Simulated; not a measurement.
# SbRu: frozen-core PAW against all-electron methods

```
CELL_PARAMETERS angstrom
0.00000 2.97168 2.90507
2.97168 0.00000 2.90507
2.97168 2.97168 0.00000
ATOMIC_POSITIONS crystal
Ru 0.00000 0.00000 0.00000
Sb 0.25000 0.25000 0.25000
```

Atom numbers follow the list: Ru1, Sb2.

The structure comes from a relaxation in the same program, started in the zincblende type. Whether it is a known phase or the ground state wasn't checked. The listed cell was then made from it by scaling, straining or moving an atom.

Spin polarisation is left out, and whether a magnetic state lies lower isn't shown here.

Spin–orbit coupling is left out, though it moves levels of the heavy atoms by tenths of an eV or more.

Methods: DFT, PBE, PAW with the program's default frozen-core files, scalar-relativistic; DFT, PBE, all-electron PAW with datasets made for the crystal, scalar-relativistic; DFT, PBE, all-electron LAPW, scalar-relativistic.

For PAW: a Γ-centred 11×11×11 k mesh, Fermi–Dirac smearing of 0.08 eV, cutoff 420 eV, no spin polarisation. The crystal-made all-electron datasets (AE datasets) take a cutoff of 300 eV at this cell. LAPW targets a basis error of 0.5 meV/atom. The runs share mesh, smearing and spin set-up. Plane-wave (PAW) pressures include the program's estimate of the Pulay term.

Stress and pressure are positive in compression.

The change that made this cell: z strained by -1.5 % at fixed volume.

Spin–orbit coupling is left out, which moves gradients at and beside heavy atoms by some per cent and at worst by a factor of two.

In a metal, gradients converge slowly with the k mesh: the values move by tens of per cent from one mesh to another, at times in sign, so only the comparison on one mesh counts.

```csv
quantity,PAW,AE datasets,LAPW
pressure (GPa),-0.02,-0.02,-0.02
stress xx (GPa),-0.13,-0.13,-0.13
stress zz (GPa),0.20,0.20,0.20
field gradient Vzz at Sb2 (10²¹ V/m²),1.08,1.10,–
```

PAW's pressure differs from the LAPW value by about 0.01 GPa or less.

Time and hardware: 3 timed runs behind this (inputs of 2 atoms) took 13 s to 2 min of wall time each, on one thread (processor not recorded). The program was a development build.
